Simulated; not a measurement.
# Structure relaxation of Ru2Se

These are results of an electronic-structure code, DFT PBE, scalar-relativistic, plane waves, PAW, not measurements. Cutoff 420 eV, Γ-centred k mesh, Gaussian smearing, no spin polarisation in the final step.

Ru2Se was placed on the rutile structure type (P4_2/mnm, No. 136), with Se in place of Ti, Ru in place of O, at a guessed volume.

```
CELL_PARAMETERS angstrom
5.55957 0.00000 0.00000
0.00000 5.55957 0.00000
0.00000 0.00000 3.58092
ATOMIC_POSITIONS crystal
Ru 0.30600 0.30600 0.00000
Ru 0.19400 0.80600 0.50000
Ru 0.69400 0.69400 0.00000
Ru 0.80600 0.19400 0.50000
Se 0.00000 0.00000 0.00000
Se 0.50000 0.50000 0.50000
```

Cell and atoms relax at zero pressure; the relaxation can't lower the symmetry of the start.

Energies over the elements count from the elements' standard structures at the same level, with no empirical corrections.

(1) What does it relax into?

(2) What are its volume, energy, density and gap?

Results:

(1) It keeps P4_2/mnm (No. 136). The result has the rutile structure. Conventional cell: a = 5.336 Å, c = 3.756 Å. Around Ru lie 3 Se at 2.33–2.37 Å; Se is coordinated by 6 Ru at 2.33–2.37 Å.

```xyz
6
Lattice="5.3363 0.0000 0.0000 0.0000 5.3363 0.0000 0.0000 0.0000 3.7555" Properties=species:S:1:pos:R:3 pbc="T T T"
Ru    1.6460    1.6460    0.0000
Ru    1.0221    4.3142    1.8778
Ru    3.6903    3.6903    0.0000
Ru    4.3142    1.0221    1.8778
Se    0.0000    0.0000    0.0000
Se    2.6682    2.6682    1.8778
```

(2) The volume per atom is 17.82 Å³ and the density is 8.73 g/cm³. The energy over the elements is 0.74 eV/atom and the gap on the 8×8×10 mesh is 0 eV (a metal).

The final run used a 8×8×10 mesh on its 6-atom cell and 0.10 eV smearing. The k mesh leaves about 4 meV/atom of noise in metals. A structure relaxed within its symmetry needn't be a true minimum.

Cost: 2 runs of about 3 core-minutes in all, on Arm Neoverse V2 (shared hosts).